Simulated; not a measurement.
# antiNiAs-structured LuSb

The computed numbers are results of PBE, scalar-relativistic (no spin polarisation) in a plane-wave PAW code at 420 eV, Γ-centred 8×8×6 mesh, 0.05 eV Gaussian smearing; PAW files: the program's generated set soft_2.

```
Lu Sb
1.0
     4.31023    0.00000    0.00000
    -2.15512    3.73277    0.00000
     0.00000    0.00000    7.04409
Lu Sb
2 2
Direct
  0.33333 0.66667 0.25000
  0.66667 0.33333 0.75000
  0.00000 0.00000 0.00000
  0.00000 0.00000 0.50000
```

This is a trial structure: such lanthanide and actinide compounds mostly take the rock-salt structure.

Cell and atoms are those of this level's equilibrium.

The cell has space group P6_3/mmc (read at 0.01 Å). In it the stress is 0.00, 0.00, 0.01, 0.00, 0.00, 0.00 GPa and the largest force component 0.000 eV/Å. Each change below starts from this cell, without further relaxation. Stress is in GPa, positive in compression, in the order xx, yy, zz, yz, xz, xy; energies are counted from the cell above and are free energies with the smearing's entropy, which match forces and stress in a metal.

Q: What happens when atom 2 (Lu) is moved by 0.05 Å along z?

A: The energy changes by 7.5 meV per cell, and the force on it along the shift is -0.299 eV/Å (−F/u = 5.97 eV/Å²). Stress: 0.04, 0.04, 0.02, 0.00, 0.00, 0.00.
```
atom  Fx (eV/Å)     Fy      Fz
 Lu1      0.000  0.000   0.113
 Lu2      0.000  0.000  -0.299
 Sb3      0.000  0.000   0.098
 Sb4      0.000  0.000   0.088
```
In a harmonic crystal the energy would rise by −½F·u = ½ × 5.97 × 0.05² eV = 7.5 meV, which matches.

Q: What happens when atom 2 (Lu) is moved by 0.12 Å along z?

A: The energy changes by 43.1 meV per cell, and the force on it along the shift is -0.719 eV/Å (−F/u = 5.99 eV/Å²). Stress: 0.22, 0.22, 0.07, 0.00, 0.00, 0.00.
```tsv
atom	Fx (eV/Å)	Fy	Fz
Lu1	0.000	0.000	0.270
Lu2	0.000	0.000	-0.719
Sb3	0.000	0.000	0.252
Sb4	0.000	0.000	0.197
```
In a harmonic crystal the energy would rise by −½F·u = ½ × 5.99 × 0.12² eV = 43.1 meV, which matches.

Q: A single strain component, atoms carried along, gave the stress 0.00, 0.01, 0.03, 0.38, 0.00, 0.00. Which component, and about how large?

A: An engineering strain of -1 % in yz; the energy changes by 1.3 meV per cell.

Q: A single strain component, atoms carried along, gave the stress 0.04, 0.01, 0.09, 0.00, 0.76, 0.00. Which component, and about how large?

A: An engineering strain of -2 % in xz; the energy changes by 5.4 meV per cell.

Q: All atoms and the cell are disturbed at random:
```xyz
4
Lattice="4.2427 -0.0257 0.0019 -2.1436 3.7691 0.0087 0.0031 0.0182 6.9972" Properties=species:S:1:pos:R:3 pbc="T T T"
Lu   -0.1747    2.3769    1.7464
Lu    2.1529    1.1844    5.2439
Sb    0.1467    0.1253    0.0821
Sb   -0.0212    0.0842    3.4340
```
Give the energy change, the stress and the forces.

A: 481.7 meV per cell; stress 1.96, 2.88, 4.02, -0.42, -1.00, -1.40 GPa.
```tsv
atom	Fx (eV/Å)	Fy	Fz
Lu1	0.862	1.574	0.281
Lu2	0.403	0.973	-0.064
Sb3	-0.960	-1.274	-0.985
Sb4	-0.305	-1.273	0.768
```

Q: All atoms and the cell are disturbed at random:
```
CELL_PARAMETERS angstrom
4.28440 -0.01910 -0.00791
-2.15874 3.77267 0.07422
-0.01292 0.13260 7.00447
ATOMIC_POSITIONS crystal
Lu 0.31101 0.65383 0.25397
Lu 0.68410 0.35347 0.76237
Sb 0.00858 0.99552 0.99032
Sb 0.99631 0.99718 0.49334
```
Give the energy change, the stress and the forces.

A: 115.5 meV per cell; stress 0.44, 0.94, 0.98, -1.43, 0.22, -0.17 GPa.
```
atom  Fx (eV/Å)      Fy      Fz
 Lu1      0.413   0.098  -0.203
 Lu2      0.084  -0.380  -0.633
 Sb3     -0.360   0.211   0.536
 Sb4     -0.136   0.072   0.301
```

These numbers lack spin–orbit coupling.

Time and hardware: 7 timed runs behind this (PBE single point; inputs of 4 atoms) needed 9.8 to 35 s of wall time each (median 12 s), on 2 threads of Intel Xeon 6975P-C (Granite Rapids). Launch command: `dft run input.yaml --threads 2 --pin off --max-ram 2662MiB --backend cpu --events-out ev --progress --plain --runs-dir out`. The hosts were shared, so the times are rough. The program was a development build.
